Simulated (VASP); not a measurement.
Crystal: TiTe.

```
Ti Te
1.0
     0.00000    3.12512    3.12512
     3.12512    0.00000    3.12512
     3.12512    3.12512    0.00000
Ti Te
1 1
Direct
  0.00000 0.00000 0.00000
  0.25000 0.25000 0.25000
```

The cell comes from a database or a generator and needn't be the stable form of this composition.

Base run:

| Property | Result |
| --- | --- |
| Program | VASP 6.6.1 |
| Functional | r2SCAN |
| Potentials or basis | VASP PAW PBE potentials, release 64 (Ti_sv, Te) |
| Cutoff | 520 eV |
| k mesh | 10 × 10 × 10 |
| Occupations | fermi-dirac, width 0.03 eV |
| Spin | no spin polarisation |

Its results: band gap on the k mesh none (metal or under the smearing width); pressure -0.6 GPa.

Problem. The run is repeated on the same cell with these changes: functional from r2SCAN to PBE; further incar settings from ALGO = Normal; EDIFF = 1e-06; NBANDS = 16 to ALGO = Fast; EDIFF = 1e-07; NBANDS = 16. What comes out?

Solution. Band gap on the k mesh none (metal or under the smearing width); pressure 0.0 GPa.

Caveats: the PAW data sets were made with another functional, which shifts forces and pressure a little (some runs).

Wall times with 2 atoms in the input: PBE single point, 64 s; r2SCAN single point, 2.4 min. They ran on one MPI rank of AMD EPYC 9R45 (Zen 5). Launch command: `mpirun -np 1 vasp_std > vasp.out`. Each time covers all that its run computed. The hosts were shared with other jobs.
